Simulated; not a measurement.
The calculation used DFT PBE, scalar-relativistic, plane waves, PAW. Settings: cutoff 420 eV, Γ-centred meshes spaced at most about 0.3 Å⁻¹, and about 0.25 Å⁻¹ or finer for metals (2π included), Gaussian smearing. No spin polarisation.

Temperature and zero-point effects are left out.

Two forms of VMoS3 were relaxed alike.

A.

```
V Mo S
1.0
     4.12053    0.00000    0.00000
     0.00000    3.92991    2.53689
     0.00000   -3.92991    2.53689
V Mo S
1 1 3
Direct
  0.50000 0.52514 0.52514
  0.00000 0.89621 0.89621
  0.50000 0.08806 0.72854
  0.50000 0.72854 0.08806
  0.00000 0.36905 0.36905
```

B.

```
V Mo S
1.0
     2.82351    1.63015    5.85929
    -2.82351    1.63015    5.85929
     0.00000   -3.26031    5.85929
V Mo S
2 2 6
Direct
  0.66737 0.66737 0.66737
  0.33263 0.33263 0.33263
  0.83382 0.83382 0.83382
  0.16618 0.16618 0.16618
  0.58987 0.25820 0.90892
  0.90892 0.58987 0.25820
  0.25820 0.90892 0.58987
  0.41013 0.74180 0.09108
  0.09108 0.41013 0.74180
  0.74180 0.09108 0.41013
```

Question: Which form is favoured at zero pressure, and by what margin per atom?

Answer: B is lower, by 0.36 eV/atom. A has space group Amm2 (No. 38), 16.4 Å³/atom and no gap on its mesh; B has the ilmenite type, space group R-3 (No. 148), 16.2 Å³/atom and no gap. In A, V has 2 S at 2.21 Å, 2 S at 2.40 Å, 2 S at 2.59 Å and 2 Mo at 2.79 Å; Mo is surrounded by 5 S at 2.40–2.50 Å, 1 S at 2.67 Å and 2 V at 2.79 Å; around S on a site of symmetry m lie 1 V at 2.40 Å, 2 Mo at 2.50 Å, 1 V at 2.59 Å and 3 S at 2.77–2.83 Å; 1 more site not described. In B, V is surrounded by 6 S at 2.33–2.39 Å and 1 Mo at 2.93 Å; Mo has 6 S at 2.41–2.45 Å and 1 V at 2.93 Å; around S lie 2 V at 2.33–2.39 Å and 2 Mo at 2.41–2.45 Å. Both come from invented guesses. The lowest form computed is the arrangement of B with opposed moments near 1.1 μB (R-3), 13 meV/atom below it.

In Amm2 an odd number of electrons in the primitive cell allows no gap without spin; a larger cell or a magnetic state could open one. A magnetic state wasn't ruled out in cells without spin, among them Amm2. No Hubbard U is applied to the 3d shell of V. Cells relaxed within their symmetry can be saddle points. Some candidate types were left out of the draw beforehand, so a known form may be missing.
